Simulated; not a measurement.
# Al₃N₂: start and end of a relaxation

Recipe of this trial structure of Al₃N₂: random cell by space group and Wyckoff sites (P6/mmm, No. 191). Its size is a rough estimate.

start:

Space group P6/mmm (No. 191). a = 4.332 Å, b = 4.332 Å, c = 5.098 Å, α = 90.00°, β = 90.00°, γ = 120.00°
```csv
atom,site,symmetry,x,y,z
Al,1b,6/mmm,0.0000,0.0000,0.5000
Al,2d,-6m2,0.3333,0.6667,0.5000
N,2c,-6m2,0.3333,0.6667,0.0000
```

All numbers below come from DFT PBE, scalar-relativistic, plane waves, PAW. Cutoff 420 eV, Gaussian smearing, Γ-centred meshes. Cell and atoms relax first on a coarse mesh and then on a finer one. In between, the cell is made exact in the group found at 0.06 Å. In metals the finer mesh still leaves noise of several meV/atom or more. The steps can't lower the symmetry of their start. No spin polarisation in the relaxation; trial moments died out in a coarse test.

end:

Space group P6/mmm (No. 191). a = 5.584 Å, b = 5.584 Å, c = 3.448 Å, α = 90.00°, β = 90.00°, γ = 120.00°
| atom | site | symmetry | x | y | z |
| --- | --- | --- | --- | --- | --- |
| Al | 1b | 6/mmm | 0.0000 | 0.0000 | 0.5000 |
| Al | 2d | -6m2 | 0.3333 | 0.6667 | 0.5000 |
| N | 2c | -6m2 | 0.3333 | 0.6667 | 0.0000 |

The symmetry stays P6/mmm (No. 191). The volume per atom grows by 12.3 %, from 16.6 to 18.6 Å³. The shortest distance goes from 2.50 Å (Al–Al and N–N) to 1.72 Å (Al–N). The ratio c/a of the conventional cell changes by a factor of 0.52. The energy falls by about 1.1 eV/atom (the start's value is from the coarse mesh).

For Al₃N₂, the volume per atom is 18.6 Å³, the density is 1.9 g/cm³ and the formation energy is +0.68 eV/atom. The gap on the 12×12×12 mesh of the 5-atom cell is 0 eV (a metal).

Formation energies are uncorrected and refer to the elements' standard structures at the same level (N₂ as a molecule). The separate elements lie lower, so it is unstable against them.

The last run used Gaussian smearing of 0.10 eV. No dispersion correction is applied, so the spacing and binding between layers, chains or molecules are poorly described. An odd number of electrons in the primitive cell allows no gap without spin; a larger cell or a magnetic state could open one. Symmetry constrained the relaxation, so the result can be a saddle point. In all, the 4 runs took 110 s on 1 thread of Arm Neoverse V1, on a shared host. Another cell of Al3N2 relaxed alike, in P2_1/m, lies 1.39 eV/atom lower, so this cell isn't the stable form at this level.
